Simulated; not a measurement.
## One slab under several functionals: zincblende InP (110), 3 layers

All-electron LAPW, scalar-relativistic, no spin–orbit coupling; no spin polarisation. Each functional has its own bulk lattice constant and relaxed 1×1 slab, with 16 to 20 Å of vacuum and a dipole correction.

| functional | area (Å²) | γ (J/m²) | Δd12 (%) |
| --- | --- | --- | --- |
| LDA | 24.01 | ? | -3.1 |
| PBE | 25.11 | ? | -3.0 |
| r²SCAN | 24.67 | 0.76 | -3.1 |

Task: Fill in "γ (J/m²)" for the row "LDA".

Result: 0.83.

Task: What belongs in the row "PBE", column "γ (J/m²)"?

Result: 0.62.

Cost: 9 timed runs behind this (inputs of 4 to 6 atoms) took 13 s to 3.3 min of wall time each (median 67 s), on 2 threads of various Arm Neoverse and Intel Xeon processors. The hosts were shared, and the program was a development build.
